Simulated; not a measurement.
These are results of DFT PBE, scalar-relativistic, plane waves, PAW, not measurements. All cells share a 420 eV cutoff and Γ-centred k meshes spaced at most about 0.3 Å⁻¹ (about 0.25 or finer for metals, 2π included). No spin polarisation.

These are static total energies at zero pressure.

Problem. Which of these relaxed structures of Si₅P₂ is the lowest in energy?
A.

Space group R-3m:H (No. 166). a = 3.778 Å, b = 3.778 Å, c = 32.521 Å, α = 90.00°, β = 90.00°, γ = 120.00°
| atom | site | symmetry | x | y | z |
| --- | --- | --- | --- | --- | --- |
| Si | 6c | 3m | 0.0000 | 0.0000 | 0.2284 |
| Si | 6c | 3m | 0.3333 | 0.6667 | 0.1303 |
| Si | 3a | -3m | 0.0000 | 0.0000 | 0.0000 |
| P | 6c | 3m | 0.0000 | 0.0000 | 0.2978 |

B.

Space group Cmm2 (No. 35). a = 6.602 Å, b = 7.811 Å, c = 5.380 Å, α = 90.00°, β = 90.00°, γ = 90.00°
| atom | site | symmetry | x | y | z |
| --- | --- | --- | --- | --- | --- |
| Si | 2b | mm2 | 0.5000 | 0.0000 | 0.0221 |
| Si | 4d | .m. | 0.8080 | 0.0000 | 0.7546 |
| Si | 4c | ..2 | 0.2500 | 0.2500 | 0.5070 |
| P | 4e | m.. | 0.5000 | 0.7468 | 0.2274 |

Solution. A. The other, B, lies 57 meV/atom higher. Counting Si atoms around P (those within 1.25 times the shortest such distance or 1.15 times the sum of covalent radii; a plus sign parts nearer from farther groups): A has P 1+3; B has P 3. A and B both hold Si–Si nets. Both come from invented guesses. The lowest form computed isn't among them: it has space group P-3m1 (No. 164), 22.3 Å³/atom and lies 44 meV/atom below the best shown.

Cells relaxed within their symmetry can be saddle points. Some candidate types were left out of the draw beforehand, so a known form may be missing.
